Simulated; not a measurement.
Which arrangement of a defect in rocksalt CaO is lowest?

Calculated with an electronic-structure code (density functional theory, PAW, plane waves); no spin–orbit coupling unless a column names it. Supercell O32Ca32H, charge +1, a = 9.535 Å, b = 9.535 Å, c = 9.535 Å, α = 90.00°, β = 90.00°, γ = 90.00°, the single k point (¼, ¼, ¼) without its symmetry partners. All starts hold the same atoms, so total energies compare directly. Each was relaxed with PBEsol in a fixed cell; other functionals are single points on PBEsol atoms.

Starts (places in fractions of the cell):
- start 1: H started midway between two neighbours at (0.375, 0.500, 0.500)
- start 2: H started in the widest void at (0.375, 0.375, 0.375)
- start 3: H started on an O site and O started in the widest void, 2.06 Å apart on the ideal sites at (0.250, 0.500, 0.500; 0.125, 0.375, 0.375)
- start 4: H started on a Ca site and Ca started in the widest void, 3.95 Å apart on the ideal sites at (0.500, 0.500, 0.500; 0.375, 0.125, 0.375)
- start 5: an added H started as a split pair with a Ca atom at (0.500, 0.500, 0.500)
- start 6: an added H started as a split pair with an O atom at (0.250, 0.500, 0.500)
- start 7: H started at a second open point at (0.125, 0.375, 0.375)

Question: Which start is likely to end lowest, and by about how much?

Answer: PBEsol: start 1, start 2, start 6, start 7 (one structure), by 0.06 eV over the next; HSE06: start 1, start 2, start 6, start 7 (one structure), by 0.06 eV over the next.

| start | PBEsol energy above the lowest (eV) | HSE06 energy above the lowest (eV) | moment (μB; PBEsol, HSE06) | nearest atoms at the end (Å) |
| --- | --- | --- | --- | --- |
| start 1 | 0.00 | 0.00 | 0 (no spin) | O 0.98, Ca 2.17, Ca 2.17, Ca 2.18 |
| start 2 | 0.00 | 0.00 | 0 (no spin) | O 0.98, Ca 2.17, Ca 2.17, Ca 2.17 |
| start 3 | 4.46 | 4.64 | 0 (no spin) | Ca 2.39, Ca 2.39, Ca 2.46, Ca 2.46 |
| start 4 | 6.50 | 7.08 | 0 (no spin) | O 0.99, Ca 2.64, Ca 2.64, Ca 2.71 |
| start 5 | 0.06 | 0.06 | 0 (no spin) | O 0.98, Ca 2.07, Ca 2.07, O 2.19 |
| start 6 | 0.00 | 0.00 | 0 (no spin) | O 0.98, Ca 2.17, Ca 2.17, Ca 2.17 |
| start 7 | 0.00 | 0.00 | 0 (no spin) | O 0.98, Ca 2.17, Ca 2.17, Ca 2.17 |

The functionals agree on the lowest. By HSE06 the Boltzmann weight of the second against the lowest is about 0.5 at 1000 K, before site counts and vibrations. In start 3, start 4 an atom moved over 1.2 Å, so the end is another structure than the start's name says.

Nearest atoms count from the first placed atom, else from the first vacant site. Each end is a point of small forces, not tested as a minimum, and a lower structure may exist that no start reached.

Wall times with 65 atoms in the input: PBEsol relaxation (7 runs), 11 to 21 s each; HSE06 single point (7 runs), 22 to 27 s each. They ran on one NVIDIA GB300 GPU, with 8 threads of Arm Neoverse V2. Launch command: `dft run in.yaml --threads 8 --pin off --max-ram 118750MiB --runs-dir r --events-out ev --progress --plain --backend cuda --devices 0,`. Each time covers all that its run computed. The hosts were shared, and the program was a development build.
